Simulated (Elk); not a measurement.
Band table of a virtual crystal with nuclear charges 76.67

```
cell (Å)
  -1.5588 1.5588 1.5588
  1.5588 -1.5588 1.5588
  1.5588 1.5588 -1.5588
atom  nuclear charge  fractional position
  1  76.67  0.0000 0.0000 0.0000
```

This is a prototype cell at a chosen volume, and whether it is the ground state is a separate question.

Level of theory: DFT with PBE, scalar-relativistic, in Elk 11.2.3 (with local patches); a Γ-centred 17×17×17 k mesh, Fermi–Dirac smearing of 0.054 eV, R·Kmax = 7.5, lmax = 8, sphere radii Z=76.67 2.42 bohr, no spin polarisation. all-electron APW+lo with Dirac cores.

Fractional nuclear charges stand for the mean of neighbouring elements (virtual-crystal approximation).

Spin–orbit coupling is left out of the bands (the Dirac cores keep it), which matters for the heavy atoms. Elk's basis wasn't converged run by run.

Path points, in fractions of the reciprocal vectors: Γ (0.000, 0.000, 0.000), H (0.500, -0.500, 0.500), N (0.000, 0.000, 0.500), P (0.250, 0.250, 0.250). The distance column jumps between branches of the path. Levels in eV from the Fermi level; bands 11 to 16, counted from the lowest band of the run. The gap is zero.

```
# k(1/Å) point b11 b12 b13 b14 b15 b16
0.000 Γ -10.37 -3.36 -3.36 -3.36 -0.42 -0.42
0.202 - -10.15 -3.36 -3.36 -3.26 -0.65 -0.33
0.403 - -9.50 -3.33 -3.33 -2.98 -1.28 -0.09
0.605 - -8.51 -3.25 -3.25 -2.53 -2.17 0.19
0.806 - -7.32 -3.17 -3.02 -3.02 -1.92 0.46
1.008 - -6.21 -4.15 -2.58 -2.58 -1.20 0.73
1.209 - -5.61 -5.04 -1.90 -1.90 -0.42 1.38
1.411 - -5.77 -5.71 -0.99 -0.99 0.39 2.73
1.612 - -6.31 -6.18 0.08 0.08 1.06 4.62
1.814 - -6.64 -6.59 1.17 1.17 1.52 6.57
2.015 H -6.75 -6.75 1.69 1.69 1.69 7.57
2.219 - -6.63 -6.59 0.98 1.11 1.72 7.42
2.423 - -6.30 -6.14 -0.49 -0.19 1.81 6.98
2.626 - -5.96 -5.39 -2.01 -1.44 1.94 6.13
2.830 - -6.02 -4.37 -3.32 -1.93 2.10 4.88
3.033 - -6.53 -4.32 -3.11 -1.53 2.24 3.34
3.237 - -7.03 -4.94 -1.65 -0.88 1.66 2.34
3.441 N -7.22 -5.15 -0.55 -0.15 0.11 2.38
3.644 - -7.21 -5.07 -1.18 -0.34 0.04 1.91
3.848 - -7.26 -4.86 -2.48 -0.59 -0.08 0.83
4.051 - -7.69 -4.52 -3.36 -0.84 -0.44 -0.19
4.255 - -8.58 -4.12 -3.53 -1.63 -0.96 -0.30
4.458 - -9.50 -3.73 -3.42 -2.55 -0.84 -0.36
4.662 - -10.14 -3.46 -3.36 -3.16 -0.56 -0.41
4.866 Γ -10.37 -3.36 -3.36 -3.36 -0.42 -0.42
5.071 - -10.14 -3.43 -3.43 -3.11 -0.48 -0.48
5.276 - -9.48 -3.67 -3.67 -2.39 -0.59 -0.59
5.482 - -8.50 -4.05 -4.05 -1.19 -0.60 -0.60
5.687 - -7.32 -4.47 -4.47 -0.47 -0.47 0.45
5.892 - -6.08 -4.77 -4.77 -0.27 -0.27 2.44
6.098 - -4.97 -4.90 -4.90 -0.07 -0.07 4.49
6.303 - -4.83 -4.83 -4.26 0.12 0.12 5.75
6.508 - -4.62 -4.62 -4.24 0.21 0.21 5.28
6.611 P -4.48 -4.48 -4.48 0.22 0.22 5.19
6.714 - -4.80 -4.33 -4.33 0.21 0.21 5.26
6.919 - -5.44 -4.09 -4.09 0.09 0.09 5.65
7.124 - -5.72 -4.05 -4.05 -0.03 -0.03 6.11
7.330 - -5.43 -4.33 -4.33 -0.04 -0.04 6.55
7.535 - -4.91 -4.91 -4.52 0.19 0.19 6.96
7.740 - -5.60 -5.60 -3.03 0.59 0.59 7.33
7.946 - -6.21 -6.21 -1.14 1.08 1.08 7.58
8.151 - -6.61 -6.61 0.75 1.51 1.51 7.64
8.356 H -6.75 -6.75 1.69 1.69 1.69 7.57
10.102 P -4.48 -4.48 -4.48 0.22 0.22 5.19
10.203 - -4.70 -4.57 -4.20 0.20 0.21 5.27
10.404 - -5.19 -5.00 -3.48 0.02 0.19 5.80
10.606 - -6.04 -5.13 -2.54 -0.21 0.16 5.71
10.807 - -6.76 -5.16 -1.43 -0.41 0.13 3.99
11.009 - -7.17 -5.15 -0.54 -0.37 0.11 2.61
11.110 N -7.22 -5.15 -0.55 -0.15 0.11 2.38
```

The Elk run behind this took 45 s on one thread of Arm Neoverse N1. Launch command: `OMP_NUM_THREADS=1 elk`. The host was shared with other jobs, which can slow a run.
